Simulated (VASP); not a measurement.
# BeTe: spectrum averaged over shifted meshes

BeTe, F-43m (no. 216), 2 atoms in the cell. PBE, BSE with a model dielectric function, averaged over shifted meshes; PAW potentials Te_GW, Be_GW (PBE set).

Shifts along each reciprocal axis: 2; k mesh of the G0W0 step: 4 × 4 × 4.

## Input

INCAR.step1:
```
PREC = Accurate
ENCUT = 250
ISMEAR = 0
SIGMA = 0.02
EDIFF = 1E-8
LASPH = T
KPAR = 4
LWAVE = F
LCHARG = F
LEPSILON = T
LRPA = T
```

INCAR.step2, as INCAR.step1 but for:
```
- LWAVE = F
- LEPSILON = T
- LRPA = T
+ LWAVE = T
```

INCAR.step3:
```
PREC = Accurate
ENCUT = 250
ISMEAR = 0
SIGMA = 0.02
EDIFF = 1E-7
LASPH = T
KPAR = 4
LWAVE = T
LCHARG = F
ALGO = Exact
NELM = 1
LOPTICS = T
ISTART = 1
NBANDS = 64
NEDOS = 2000
```

INCAR.step4:
```
PREC = Accurate
ENCUT = 250
ISMEAR = 0
SIGMA = 0.02
LASPH = T
KPAR = 4
LWAVE = T
LCHARG = F
ALGO = EVGW0
NELMGW = 1
ISTART = 1
NBANDS = 64
ENCUTGW = 120
NOMEGA = 96
OMEGAMAX = 20
NBANDSGW = 20
PRECFOCK = Fast
```

INCAR.step5:
```
PREC = Accurate
ENCUT = 250
ISMEAR = 0
SIGMA = 0.02
EDIFF = 1E-7
LASPH = T
KPAR = 4
LWAVE = T
LCHARG = F
LOPTICS = T
LPEAD = F
ISYM = -1
NBANDS = 16
```

INCAR.step6:
```
PREC = Accurate
ENCUT = 250
ISMEAR = 0
SIGMA = 0.02
EDIFF = 1E-7
LASPH = T
KPAR = 4
LWAVE = F
LCHARG = F
ALGO = TDHF
NBANDS = 16
NBANDSO = 4
NBANDSV = 4
IBSE = 3
LHARTREE = T
LADDER = T
LFXC = F
LHFCALC = T
LMODELHF = T
AEXX = 0.1427
HFSCREEN = 1.19
SCISSOR = 0.699
ENCUTGW = 120
PRECFOCK = Fast
ANTIRES = 0
OMEGAMAX = 25
CSHIFT = 0.15
NOMEGA = 1000
ISTART = 1
ISYM = -1
BSEPREC = High
```

KPOINTS.step1:
```
k-points
0
Gamma
  10 10 10
```

KPOINTS.step2:
```
k-points
0
Gamma
  4 4 4
```

KPOINTS.step5:
```
Shifted mesh
0
Gamma
  6 6 6
  0.000000 0.000000 0.000000
```

KPOINTS.step7:
```
Shifted mesh
0
Gamma
  6 6 6
  0.500000 0.000000 0.000000
```

KPOINTS.step9:
```
Shifted mesh
0
Gamma
  6 6 6
  0.500000 0.500000 0.000000
```

POSCAR:
```
BeTe
1.0
    0.0000000000      2.7700000000      2.7700000000
    2.7700000000      0.0000000000      2.7700000000
    2.7700000000      2.7700000000      0.0000000000
Te Be
1 1
Direct
    0.7500000000      0.7500000000      0.7500000000
    0.0000000000      0.0000000000      0.0000000000
```

Commands (each step's output is kept before the next begins):
```
cat potpaw_PBE.64/Te_GW/POTCAR potpaw_PBE.64/Be_GW/POTCAR > POTCAR
cp INCAR.step1 INCAR
cp KPOINTS.step1 KPOINTS
mpirun -np 4 vasp_std > vasp.out
rm WAVECAR CHG
cp INCAR.step2 INCAR
cp KPOINTS.step2 KPOINTS
mpirun -np 4 vasp_std > vasp.out
cp INCAR.step3 INCAR
mpirun -np 4 vasp_std > vasp.out
cp INCAR.step4 INCAR
mpirun -np 4 vasp_std > vasp.out
rm W*.tmp WAVECAR CHG WAVEDER
cp INCAR.step5 INCAR
cp KPOINTS.step5 KPOINTS
mpirun -np 4 vasp_std > vasp.out
cp INCAR.step6 INCAR
mpirun -np 4 vasp_std > vasp.out
rm WAVECAR CHG WAVEDER
cp INCAR.step5 INCAR
cp KPOINTS.step7 KPOINTS
mpirun -np 4 vasp_std > vasp.out
cp INCAR.step6 INCAR
mpirun -np 4 vasp_std > vasp.out
rm WAVECAR CHG WAVEDER
cp INCAR.step5 INCAR
cp KPOINTS.step9 KPOINTS
mpirun -np 4 vasp_std > vasp.out
cp INCAR.step6 INCAR
mpirun -np 4 vasp_std > vasp.out
```

## Result

- ε at zero frequency, electronic: 7.66
- Refractive index at 633 nm: 2.95

One row for each shifted mesh, with its weight in the average:

| Settings | Weight | ε at zero frequency | Mean energy of the absorption, weighted by Im ε (eV) | Time (s) |
|---|---|---|---|---|
| shift 0/2 0/2 0/2 | 1 | 8.20 | 5.73 | 17 |
| shift 1/2 0/2 0/2 | 4 | 7.65 | 5.89 | 17 |
| shift 1/2 1/2 0/2 | 3 | 7.48 | 5.95 | 17 |

Dielectric function, mean of the diagonal:

| Energy (eV) | Real part | Imaginary part |
|---|---|---|
| 0.5 | 7.71 | 0.04 |
| 1.0 | 7.90 | 0.08 |
| 1.5 | 8.23 | 0.13 |
| 2.0 | 8.77 | 0.20 |
| 2.5 | 9.60 | 0.32 |
| 3.0 | 10.96 | 0.54 |
| 3.5 | 13.46 | 1.12 |
| 4.0 | 18.94 | 4.82 |
| 4.5 | 17.64 | 14.83 |
| 5.0 | 10.75 | 25.58 |
| 5.5 | -6.24 | 21.08 |
| 6.0 | -7.46 | 14.38 |
| 6.5 | -7.06 | 7.23 |
| 7.0 | -5.04 | 4.57 |
| 7.5 | -3.07 | 4.66 |
| 8.0 | -4.75 | 3.94 |
| 8.5 | -4.20 | 2.85 |
| 9.0 | -3.21 | 1.81 |
| 9.5 | -2.22 | 1.83 |
| 10.0 | -2.55 | 1.44 |
| 10.5 | -2.14 | 1.09 |
| 11.0 | -1.79 | 0.74 |
| 11.5 | -1.46 | 0.64 |
| 12.0 | -1.24 | 0.49 |

The mean energy covers the spectrum up to 12 eV.

AEXX = 0.1427 is one over the ε of the first step (7.0), and HFSCREEN = 1.19 comes from the density of valence electrons; SCISSOR = 0.699 eV is the gap of the G0W0 step less the Kohn-Sham gap.

Limits: Spin-orbit coupling is left out, which can matter with atoms this heavy; the scissor comes from a small G0W0 step, so absolute energies aren't converged; the pairs hold 4 valence and 4 conduction bands, and what lies beyond is missing from ε; SCISSOR follows the smallest gap; the direct gap's correction is 0.95 eV, so direct excitations lie about 0.3 eV too low.

VASP 6.6.1 took 113 s on 4 cores (Intel Xeon Platinum 8488C (Sapphire Rapids)), a shared host.
